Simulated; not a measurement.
# Two states of EuGa2Ge2

```yaml
crystal:
  lattice:
    - [2.25732, 3.89450, -0.11379]
    - [-2.18451, 3.85246, -0.08419]
    - [-0.05140, -0.19845, 7.51364]
  atoms:
    - { symbol: Eu, position: [0.06184, 0.91438, 0.03251] }
    - { symbol: Ge, position: [0.34080, 0.36148, 0.26526] }
    - { symbol: Ge, position: [0.65839, 0.60029, 0.69458] }
    - { symbol: Ga, position: [0.39920, 0.32563, 0.63723] }
    - { symbol: Ga, position: [0.71507, 0.64338, 0.35933] }
```

Level: PBE, with U = 3.79 eV and J = 0.55 eV on Eu f (all-electron-ortho-atomic projectors); 420 eV; 5×5×3 (shifted by 0, 0.5, 0 steps) mesh; fermi-dirac occupations (width 0.1 eV); the program, fixed geometry.

State A: Eu1 up (collinear spin). State B: no moments (no spin polarisation).

Q: Which state is lower, and how do they differ?

A: State A is lower by 1429.6 meV an atom at zero smearing; in free energy at this smearing B lies +1417.9 meV an atom from A.

```json
{"state": "A", "free energy (meV/atom)": "0.0", "largest moment in a small sphere (μB)": "6.80", "net moment (μB/cell)": "7.02", "gap on mesh (eV)": "metal", "pressure (GPa)": "1.5", "largest force (eV/Å)": "6.08"}
{"state": "B", "free energy (meV/atom)": "1417.9", "largest moment in a small sphere (μB)": "0.00", "net moment (μB/cell)": "0.00", "gap on mesh (eV)": "metal", "pressure (GPa)": "0.3", "largest force (eV/Å)": "6.15"}
```

Origin: a cell with some sites substituted, so it need not be a known compound. Caveats: the k mesh is coarse if the cell is a metal; atoms or cell far from equilibrium; open f shell without moments.

Timing: of two timed runs behind this (inputs of 5 atoms), the shorter took 35 s of wall time and the longer 15 min, on one thread (processor not recorded). The program was a development build.
